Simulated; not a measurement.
Computed properties of LaIn3N4 (ordering on wurtzite)

All numbers come from a PAW code. These are computed values for a non-magnetic cell that may be hypothetical; none is a measurement.

LaIn3N4, ordered on the wurtzite lattice (P3m1) with 8 atoms a cell, relaxed with r2SCAN. It is trigonal, P3m1 (No. 156); conventional cell a = 3.653 Å, c = 11.799 Å, 17.04 Å³ an atom. In is surrounded by 4 N at 2.17–2.21 Å; In is surrounded by 4 N at 2.16–2.19 Å; In is surrounded by 4 N at 2.18–2.19 Å; La is surrounded by 4 N at 2.30–2.49 Å; N is surrounded by 4 In at 2.17–2.19 Å; N is surrounded by 1 In at 2.16 Å and 3 La at 2.30 Å; N is surrounded by 4 In at 2.18–2.19 Å; N is surrounded by 3 In at 2.21 Å and 1 La at 2.49 Å.

Relaxed lattice by functional, symmetry kept:
```tsv
functional	k mesh	a (Å)	c (Å)	volume (Å³/atom)
PBE	12×12×2	3.686	11.894	17.49
r2SCAN	12×12×2	3.653	11.799	17.04
```

Gaps on the r2SCAN cell, each the least over its mesh and the special points:
```
  level   k mesh  gap (eV)      kind  edges  least direct gap (eV)
    PBE  12×12×2      0.44  indirect  A → Γ                   0.45
PBE+SOC  12×12×2      0.43  indirect  A → Γ                   0.45
 r2SCAN  12×12×2      0.68  indirect  A → Γ                   0.70
  HSE06    6×6×2      1.21  indirect  A → Γ                   1.23
   PBE0    6×6×2      1.83  indirect  A → Γ                   1.84
```
PBE, PBE+SOC: smearing of 0.02 eV; the others have fixed occupations.
Wave cutoffs: 420 eV, 500 eV (r2SCAN).

HSE06 gives an indirect gap of 1.21 eV, from A to Γ; the least direct gap is 1.23 eV at Γ. Least and direct gap differ so little that the kind isn't settled. Spin-orbit coupling changes the PBE gap by 0.00 eV, to 0.43 eV.

r2SCAN covers 32 % of the step from PBE to HSE06. For gaps to 0.1 eV, spin-orbit coupling (up to 0.01 eV here) can be left out. Direct and least gap lie within 0.04 eV at some levels, so the kind of gap isn't settled.

Only the levels marked +SOC include spin-orbit coupling.

The meshes of the hybrids are coarse, so their gaps aren't converged to the digits shown.

Run times: 7 timed runs behind this (inputs of 8 atoms) needed 17 to 82 s of wall time each (median 71 s), on 2 threads of AMD EPYC 7R13 (Zen 3), plus one NVIDIA H100 GPU for 3 of the runs. Among them: PBE band structure, 17 s on 2 threads; r2SCAN single point, 22 s on 2 threads; PBE relaxation, 71 s on 2 threads; r2SCAN relaxation, 73 s on 2 threads; HSE06 single point, 78 s on one NVIDIA H100 GPU, with 2 threads; PBE0 single point, 82 s on one NVIDIA H100 GPU, with 2 threads. Each time covers all that its run computed. The hosts were shared with other jobs. The program was a development build.
